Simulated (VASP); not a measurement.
# Mg: molecular dynamics with a monitored distance, by stops when the distance exceeds

Mg, P6_3/mmc (no. 194), 16 atoms in the cell. PBE, molecular dynamics; PAW potentials Mg (PBE set).

| Stops when the distance exceeds (Å) | Largest distance met (Å) | Steps run | Mean temperature (K) |
|---|---|---|---|
| 3.389 | 3.368 | 80 | 431 |
| 5.115 | 3.368 | 80 | 431 |

Limits: 160 fs of 16 atoms are too short for converged averages; the distance is that to the nearest periodic copy, which so small a cell caps.

## Input of the first row

INCAR:
```
  GGA = PE
  PREC = Normal
  ENCUT = 200
  EDIFF = 1E-5
  NELMIN = 4
  NELM = 60
  ALGO = Fast
  LREAL = Auto
  LASPH = True
  ISMEAR = -1
  SIGMA = 0.05
  ISYM = 0
  LWAVE = False
  LCHARG = False
  IBRION = 0
  NSW = 80
  POTIM = 2.0
  TEBEG = 600
  TEEND = 600
  ISIF = 2
  MDALGO = 1
  ANDERSEN_PROB = 0.05
  RANDOM_SEED = 399587 0 0
  VALUE_MAX = 3.389
  VALUE_MIN = 1.598
  KPAR = 2
```

KPOINTS:
```
k-points
0
Monkhorst-Pack
  2 2 2
```

ICONST:
```
R 1 14 7
```

POSCAR:
```
Mg
1.0
    6.4186000000      0.0000000000      0.0000000000
    0.0000000000      5.5586706568      0.0000000000
    0.0000000000      0.0000000000     10.4206000000
Mg
16
Direct
    0.2500000000      0.1666666666      0.3750000000
    0.2500000000      0.1666666666      0.8750000000
    0.7500000000      0.1666666666      0.3750000000
    0.7500000000      0.1666666666      0.8750000000
    0.0000000001      0.6666666666      0.3750000000
    0.0000000001      0.6666666666      0.8750000000
    0.5000000000      0.6666666666      0.3750000000
    0.5000000000      0.6666666666      0.8750000000
    0.0000000000      0.3333333334      0.1250000000
    0.0000000000      0.3333333334      0.6250000000
    0.5000000000      0.3333333334      0.1250000000
    0.5000000000      0.3333333334      0.6250000000
    0.2500000000      0.8333333334      0.1250000000
    0.2500000000      0.8333333334      0.6250000000
    0.7500000000      0.8333333334      0.1250000000
    0.7500000000      0.8333333334      0.6250000000
```

Commands:
```
cat potpaw_PBE.64/Mg/POTCAR > POTCAR
mpirun -np 2 vasp_std > vasp.out
```

Changes of the last row against the first:
```
- VALUE_MAX = 3.389
+ VALUE_MAX = 5.115
```

VASP 6.6.1 took 247 s on 2 cores (Intel Xeon 6975P-C (Granite Rapids)), a shared host.
